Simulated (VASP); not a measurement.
# Be4H (Immm) in VASP: electric field gradients with rev-vdW-DF2

Aim: the electric field gradients of Be4H with rev-vdW-DF2.

All numbers are computed with VASP 6.6.1; they aren't measurements. Logs are shortened: lines on timing, memory, paths and dates and some standing lists are left out, and cuts for length are marked.

## 1. The structure

The structure is orthorhombic, space group Immm (No. 71). The conventional cell has a = 2.713 Å, b = 4.506 Å, c = 5.199 Å, α = 90.00°, β = 90.00°, γ = 90.00°. Be (site symmetry m) has 4 Be at 1.64 to 1.77 Å as nearest neighbours. H (site symmetry mmm) is surrounded by 12 Be at 1.99 to 2.10 Å.

The cell was built by a generator and needn't be a form met in nature.

## 2. Electric field gradients, rev-vdW-DF2

INCAR

```
  PREC = Accurate
  ENCUT = 520
  EDIFF = 1E-8
  ISMEAR = -1
  SIGMA = 0.1
  LREAL = F
  LASPH = T
  NELM = 100
  ALGO = Fast
  ISIF = 2
  LWAVE = F
  LCHARG = F
  GGA = MK
  LUSE_VDW = T
  AGGAC = 0.0
  PARAM1 = 0.1234
  PARAM2 = 0.711357
  ZAB_VDW = -1.8867
  LEFG = T
```

KPOINTS

```
Automatic mesh
0
Gamma
  11 11 11
```

POSCAR

```
Be4H
1.0
   -1.3567242900      2.2531231400      2.5993848800
    1.3567242900     -2.2531231400      2.5993848800
    1.3567242900      2.2531231400     -2.5993848800
Be H
4 1
Direct
    0.5380028500      0.3421335800      0.1958692700
    0.1462643100      0.3421335800      0.8041307300
    0.8537356900      0.6578664200      0.1958692700
    0.4619971500      0.6578664200      0.8041307300
    0.0000000000      0.0000000000      0.0000000000
```

Potentials or basis: VASP PAW PBE potentials, release 64 (Be, H).

The run is started by

```console
> cat potpaw_PBE.64/Be/POTCAR potpaw_PBE.64/H/POTCAR > POTCAR
> mpirun -np 1 vasp_std > vasp.out
```

OUTCAR:

```text
PREC = Accurate
   ENCUT = 520
   EDIFF = 1E-8
   ISMEAR = -1
   LREAL = F
   LASPH = T
   NELM = 100
   ISIF = 2
   GGA = MK

 ion  position               nearest neighbor table
   1  0.538  0.342  0.196-   3 1.64   4 1.73   4 1.73   2 1.77
   2  0.146  0.342  0.804-   4 1.64   3 1.73   3 1.73   1 1.77
   3  0.854  0.658  0.196-   1 1.64   2 1.73   2 1.73   4 1.77
   4  0.462  0.658  0.804-   2 1.64   1 1.73   1 1.73   3 1.77
   5  0.000  0.000  0.000-

  LATTYP: Found a body centered orthorhombic cell.
 ALAT       =     2.7134485800
 B/A-ratio  =     1.6607081900
 C/A-ratio  =     1.9159271336

  Lattice vectors:

 A1 = (  -1.3567242900,   2.2531231400,   2.5993848800)
 A2 = (   1.3567242900,  -2.2531231400,   2.5993848800)
 A3 = (   1.3567242900,   2.2531231400,  -2.5993848800)

Analysis of symmetry for initial positions (statically):
=====================================================================
 Subroutine PRICEL returns:
 Original cell was already a primitive cell.

 Routine SETGRP: Setting up the symmetry group for a
 body centered orthorhombic supercell.

 Subroutine GETGRP returns: Found  8 space group operations
 (whereof  8 operations were pure point group operations)
 out of a pool of  8 trial point group operations.

The static configuration has the point symmetry D_2h.

Analysis of symmetry for dynamics (positions and initial velocities):
=====================================================================
 Subroutine PRICEL returns:
 Original cell was already a primitive cell.

 Routine SETGRP: Setting up the symmetry group for a
 body centered orthorhombic supercell.

 Subroutine GETGRP returns: Found  8 space group operations
 (whereof  8 operations were pure point group operations)
 out of a pool of  8 trial point group operations.

The dynamic configuration has the point symmetry D_2h.

 Subroutine INISYM returns: Found  8 space group operations
 (whereof  8 operations are pure point group operations),
 and found     1 'primitive' translations

----------------------------------------------------------------------------------------

                                     Primitive cell

  volume of cell :      31.7839

  direct lattice vectors                    reciprocal lattice vectors
    -1.356724290  2.253123140  2.599384880     0.000000000  0.221914192  0.192353200
     1.356724290 -2.253123140  2.599384880     0.368534715  0.000000000  0.192353200
     1.356724290  2.253123140 -2.599384880     0.368534715  0.221914192  0.000000000

  length of vectors
     3.697846189  3.697846189  3.697846189     0.293676118  0.415713351  0.430190359

  position of ions in fractional coordinates (direct lattice)
     0.538002850  0.342133580  0.195869270
     0.146264310  0.342133580  0.804130730
     0.853735690  0.657866420  0.195869270
     0.461997150  0.657866420  0.804130730
     0.000000000  0.000000000  0.000000000

  ion indices of the primitive-cell ions
   primitive index   ion index
                 1           1
                 2           2
                 3           3
                 4           4
                 5           5

----------------------------------------------------------------------------------------

 KPOINTS: Automatic mesh

Automatic generation of k-mesh.
 Grid dimensions read from file:
 generate k-points for:   11   11   11

 Generating k-lattice:

  Cartesian coordinates                     Fractional coordinates (reciprocal lattice)
     0.000000000  0.020174017  0.017486655     0.090909091  0.000000000 -0.000000000
     0.033503156  0.000000000  0.017486655     0.000000000  0.090909091  0.000000000
     0.033503156  0.020174017  0.000000000    -0.000000000  0.000000000  0.090909091

  Length of vectors
     0.026697829  0.037792123  0.039108214

  Shift w.r.t. Gamma in fractional coordinates (k-lattice)
     0.000000000  0.000000000  0.000000000

 Subroutine IBZKPT returns following result:
 ===========================================

 Found    216 irreducible k-points:

 Following reciprocal coordinates:
            Coordinates               Weight
  0.000000  0.000000  0.000000      1.000000
  0.090909 -0.000000  0.000000      4.000000
  0.181818  0.000000  0.000000      4.000000
  0.272727 -0.000000  0.000000      4.000000
  0.363636  0.000000  0.000000      4.000000
  0.454545  0.000000  0.000000      4.000000
[... 16 lines left out ...]
  0.454545  0.181818  0.000000      8.000000
 -0.454545  0.181818  0.000000      8.000000
 [... further k-points ...]
   k-points           NKPTS =    216   k-points in BZ     NKDIM =    216   number of bands    NBANDS=      8
   number of dos      NEDOS =    301   number of ions     NIONS =      5
   total plane-waves  NPLWV =  21952
   dimension x,y,z NGX =    28 NGY =   28 NGZ =   28
   dimension x,y,z NGXF=    56 NGYF=   56 NGZF=   56
   ions per type =               4   1
   NGX,Y,Z   is equivalent  to a cutoff of  12.59, 12.59, 12.59 a.u.
   NGXF,Y,Z  is equivalent  to a cutoff of  25.18, 25.18, 25.18 a.u.
 SYSTEM =  unknown system
   PREC   = accura    normal or accurate (medium, high low for compatibility)
   ISTART =      0    job   : 0-new  1-cont  2-samecut
   ICHARG =      2    charge: 1-file 2-atom 10-const
   ISPIN  =      1    spin polarized calculation?
   LNONCOLLINEAR =      F non collinear calculations
   LSORBIT =      F    spin-orbit coupling
   LASPH  =      T    aspherical Exc in radial PAW
   ENCUT  =  520.0 eV  38.22 Ry    6.18 a.u.   6.88  6.88  6.88*2*pi/ulx,y,z
   NELM   =    100;   NELMIN=  2; NELMDL= -5     # of ELM steps
   EDIFF  = 0.1E-07   stopping-criterion for ELM
   LREAL  =      F    real-space projection
   EDIFFG = 0.1E-06   stopping-criterion for IOM
   NSW    =      0    number of steps for IOM
   IBRION =     -1    ionic relax: 0-MD 1-quasi-New 2-CG
   NFREE  =      0    steps in history (QN), initial steepest desc. (CG)
   ISIF   =      2    stress and relaxation
   ISYM   =      2    0-nonsym 1-usesym 2-fastsym
   POTIM  = 0.5000    time-step for ionic-motion
   TEBEG  =    0.0;   TEEND  =   0.0 temperature during run
   PSTRESS=    0.0 pullay stress
   NELECT =       9.0000    total number of electrons
   NUPDOWN=      -1.0000    fix difference up-down
   EMIN   =  10.00;   EMAX   =-10.00  energy-range for DOS
   EFERMI =   0.00;   METHOD = LEGACY
   ISMEAR =    -1;   SIGMA  =   0.10  broadening in eV -4-tet -1-fermi 0-gaus
   EFERMI_NEDOS =   21; number of points for ismear=-14 and -15
   IALGO  =     68    algorithm
   IMIX   =      4    mixing-type and parameters
     AMIX     =   0.40;   BMIX     =  1.00
     AMIX_MAG =   1.60;   BMIX_MAG =  1.00
  volume/ion in A,a.u.               =       6.36        42.90
  Fermi-wavevector in a.u.,A,eV,Ry     =   1.075028  2.031509 15.724065  1.155686
  Thomas-Fermi vector in A             =   2.210873
   LORBIT       =      0    0 simple, 1 ext, 2 COOP (PROOUT), +10 PAW based schemes
   GGA     = MK    functional components
   LHFCALC =     F    Hartree Fock is set to
   AEXX    =    0.0000 exact exchange contribution
   IVDW_NL    =     1    kernel type
   BPARAM     = 6.3000
   IVDW    =     0    specifies the selected vdW correction
   LEPSILON=     F    determine dielectric tensor
   LRPA    =     F    only Hartree local field effects (RPA)
 non-spin polarized calculation
 RMM-DIIS sequential band-by-band and
  energy-cutoff  :      520.00
  volume of cell :       31.78
 maximum number of plane-waves:       868
   NGX = 13   NGY = 13   NGZ = 13

 number of electron       9.0000000 magnetization

 Free energy of the ion-electron system (eV)
  ---------------------------------------------------
  ext. energy  EPLUGINS =         0.00000000
  ---------------------------------------------------
  free energy    TOTEN  =        -6.52601822 eV

  energy without entropy =       -6.49531860  energy(sigma->0) =       -6.51066841

 E-fermi :   6.5584     XC(G=0): -10.8193

 val. band max:        6.5487126561   @ k =  -0.4545  -0.3636   0.0909
 cond. band min:       6.5633569376   @ k =   0.3636   0.2727   0.0000
 fundamental gap:      0.0146442815
 Fermi energy:         6.5584273247

 k-point     1 :       0.0000    0.0000    0.0000
  band No.  band energies     occupation
      1      -5.1153      2.00000
      2       3.7818      2.00000
      3       4.1287      2.00000
      4       4.9222      2.00000
      5       6.6894      0.42508
      6       8.7342      0.00000
      7      11.5017      0.00000
      8      12.1216      0.00000

 k-point     2 :       0.0909   -0.0000    0.0000
  band No.  band energies     occupation
      1      -5.0432      2.00000
      2       2.7394      2.00000
      3       4.3631      2.00000
      4       5.3912      1.99998
      5       7.2043      0.00313
      6       8.6066      0.00000
      7      11.3731      0.00000
      8      11.9889      0.00000

 k-point     3 :       0.1818    0.0000    0.0000
  band No.  band energies     occupation
      1      -4.8290      2.00000
      2       1.4052      2.00000
      3       4.4432      2.00000
      4       5.9111      1.99692
      5       7.8052      0.00001
      6       8.9383      0.00000
      7      11.0634      0.00000
      8      11.7148      0.00000
[... 210 lines left out ...]
 k-point    23 :       0.4545    0.1818    0.0000
  band No.  band energies     occupation
      1      -2.9875      2.00000
      2      -1.1689      2.00000
      3       4.1530      2.00000
      4       6.4077      1.63725
      5       7.5074      0.00015
      6       8.2777      0.00000
      7       9.1841      0.00000
      8      10.9837      0.00000

 k-point    24 :      -0.4545    0.1818    0.0000
  band No.  band energies     occupation
      1      -3.3907      2.00000
      2      -0.4987      2.00000
      3       3.8267      2.00000
      4       6.5843      0.87152
      5       8.0762      0.00000
      6       8.4784      0.00000
      7       9.3533      0.00000
      8      10.5174      0.00000

 [... further k-points ...]

------------------------ aborting loop because EDIFF is reached ----------------------------------------

  FORCE on cell =-STRESS in cart. coord.  units (eV):
  Direction    XX          YY          ZZ          XY          YZ          ZX
  --------------------------------------------------------------------------------------
  -------------------------------------------------------------------------------------
  Total       12.3420972      5.9489429     23.5192918     -0.0000000      0.0000000      0.0000000
  in kB      622.1461772    299.8770829   1185.5714021     -0.0000000      0.0000000      0.0000000
  external PRESSURE =     702.5315541 kB  Pullay stress =       0.0000000 kB

 VOLUME and BASIS-vectors are now :
 -----------------------------------------------------------------------------
  energy-cutoff  :      520.00
  volume of cell :       31.78
      direct lattice vectors                 reciprocal lattice vectors
    -1.356724290  2.253123140  2.599384880     0.000000000  0.221914192  0.192353200
     1.356724290 -2.253123140  2.599384880     0.368534715  0.000000000  0.192353200
     1.356724290  2.253123140 -2.599384880     0.368534715  0.221914192  0.000000000

 POSITION                                       TOTAL-FORCE (eV/Angst)
 -----------------------------------------------------------------------------------
      0.00000      0.88264      1.77867        -0.000000      0.340195     -0.663999
      1.35672      1.37049     -0.82071         0.000000     -0.340195     -0.663999
     -0.00000      0.88264      3.42010         0.000000      0.340195      0.663999
      1.35672      1.37049      0.82071         0.000000     -0.340195      0.663999
      0.00000      0.00000      0.00000        -0.000000     -0.000000     -0.000000
 -----------------------------------------------------------------------------------
    total drift:                                0.000000      0.000000      0.000000

  FREE ENERGIE OF THE ION-ELECTRON SYSTEM (eV)
  ---------------------------------------------------
  free  energy   TOTEN  =        -6.5260182158 eV

  energy  without entropy=       -6.4953186018  energy(sigma->0) =       -6.51066841

Total vdW correction in eV:      0.1785430

 Electric field gradients (V/A^2)
---------------------------------------------------------------------
 ion       V_xx      V_yy      V_zz      V_xy      V_xz      V_yz
---------------------------------------------------------------------
   1       2.021     0.867    -2.888    -0.000    -0.000     4.908
   2       2.021     0.867    -2.888    -0.000    -0.000    -4.908
   3       2.021     0.867    -2.888    -0.000    -0.000    -4.908
   4       2.021     0.867    -2.888    -0.000    -0.000     4.908
   5       1.363    -0.787    -0.576     0.001     0.000     0.001
---------------------------------------------------------------------

 Electric field gradients after diagonalization (V/A^2)
 (convention: |V_zz| > |V_xx| > |V_yy|)
----------------------------------------------------------------------
 ion       V_xx      V_yy      V_zz     asymmetry (V_yy - V_xx)/ V_zz
----------------------------------------------------------------------
   1       4.245     2.021    -6.266       0.355
   2       4.245     2.021    -6.266       0.355
   3       4.245     2.021    -6.266       0.355
   4       4.245     2.021    -6.266       0.355
   5      -0.787    -0.576     1.363       0.154
----------------------------------------------------------------------

           NMR quadrupolar parameters

 Cq : quadrupolar parameter    Cq=e*Q*V_zz/h
 eta: asymmetry parameters     (V_yy - V_xx)/ V_zz
 Q  : nuclear electric quadrupole moment in mb (millibarn)
----------------------------------------------------------------------
 ion       Cq(MHz)       eta       Q (mb)
----------------------------------------------------------------------
   1      -0.015       0.355       1.000
   2      -0.015       0.355       1.000
   3      -0.015       0.355       1.000
   4      -0.015       0.355       1.000
   5       0.003       0.154       1.000
----------------------------------------------------------------------
```

Run time: 2.1 min. Hardware: 1 thread of Intel Xeon Platinum 8259CL at 2.50GHz (Skylake/Cascade Lake), shared host; peak memory 0.35 GiB.

What came out:

```
Free energy            : -6.5260 eV
Pressure               : 70.3 GPa
Largest force          : 0.746 eV/Å
Band gap on the k mesh : none (metal or under the smearing width)
```

Forces in eV/Å, atoms in the order of the input:
```
Be   0.000  0.340 -0.664
Be   0.000 -0.340 -0.664
Be   0.000  0.340  0.664
Be   0.000 -0.340  0.664
H    0.000  0.000  0.000
```

Stress tensor (GPa, compression positive):
```
 62.21   0.00   0.00
  0.00  29.99   0.00
  0.00   0.00 118.56
```

Levels at points of the mesh, in eV from the Fermi level:
```csv
k point,band 1,band 2,band 3,band 4,band 5,band 6,band 7,band 8
"(0.00, 0.00, 0.00)",-11.67,-2.78,-2.43,-1.64,0.13,2.18,4.94,5.56
```

Electric field gradients, principal values (V/Å²):
| atom | Vxx | Vyy | Vzz |
| --- | --- | --- | --- |
| 1 Be | 2.021 | 4.245 | -6.266 |
| 2 Be | 2.021 | 4.245 | -6.266 |
| 3 Be | 2.021 | 4.245 | -6.266 |
| 4 Be | 2.021 | 4.245 | -6.266 |
| 5 H | -0.576 | -0.787 | 1.363 |

Caveat: the pressure on the cell as given is tens of GPa; the PAW data sets were made with another functional, which shifts forces and pressure a little.
